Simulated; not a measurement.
Put Rb2CaAlC6N6 in Fm-3m (No. 225): Rb on 8c; Ca on 4b; Al on 4a; C on 24e; N on 24e. A trial structure of Rb2CaAlC6N6 was built thus: cyanide-bridged rock-salt net of two metals, 2 guest cations a cell.

The calculation used DFT PBE, scalar-relativistic, plane waves, PAW. Cutoff 420 eV, Γ-centred mesh, Gaussian smearing, no spin polarisation.

Energies over the elements count from the elements' standard structures at the same level (N₂ as a molecule), with no fitted energy shifts.

Question: Give the relaxed lattice parameters and positions.

Answer:

Space group Fm-3m (No. 225). a = 11.295 Å, b = 11.295 Å, c = 11.295 Å, α = 90.00°, β = 90.00°, γ = 90.00°
| atom | site | symmetry | x | y | z |
| --- | --- | --- | --- | --- | --- |
| Rb | 8c | -43m | 0.2500 | 0.7500 | 0.7500 |
| Ca | 4b | m-3m | 0.5000 | 0.0000 | 0.0000 |
| Al | 4a | m-3m | 0.0000 | 0.0000 | 0.0000 |
| C | 24e | 4m.m | 0.1826 | 0.0000 | 0.0000 |
| N | 24e | 4m.m | 0.2870 | 0.0000 | 0.0000 |

Around Rb lie 12 N at 4.02 Å and 12 C at 4.07 Å; Ca is surrounded by 6 N at 2.41 Å; Al has 6 C at 2.06 Å; C has 1 N at 1.18 Å, 1 Al at 2.06 Å, 4 C at 2.92 Å, 1 Ca at 3.59 Å, 4 N at 3.84 Å and 4 Rb at 4.07 Å; around N lie 1 C at 1.18 Å, 1 Ca at 2.41 Å, 1 Al at 3.24 Å, 4 N at 3.40 Å, 4 C at 3.84 Å and 4 Rb at 4.02 Å. Another local minimum with the same sites may exist.

Question: Where does its energy lie, and is it a metal?

Answer: The energy over the elements is −0.17 eV/atom. The gap on the 6×6×6 mesh of the 16-atom cell is 0 eV (a metal). It lies below the elements, which doesn't yet make it stable against other compounds or structures.

The last run used Gaussian smearing of 0.10 eV. An odd number of electrons in the primitive cell allows no gap without spin; a larger cell or a magnetic state could open one. The reference form of C is held partly by dispersion forces, which this level lacks. Symmetry constrained the relaxation, so the result can be a saddle point.

Wall-clock times with 16 atoms in the input, where recorded: PBE single point (3 runs), 5.4 to 25 s each; PBE cell relaxation (2 runs), 28 to 54 s each. They ran on one thread of Intel Xeon 6975P-C (Granite Rapids). Launch command: `dft run input.yaml --threads 1 --pin off --max-ram 2560MiB --backend cpu --events-out ev --progress --plain --runs-dir out`. This isn't a like-for-like benchmark. The hosts were shared with other jobs. The program was a development build.
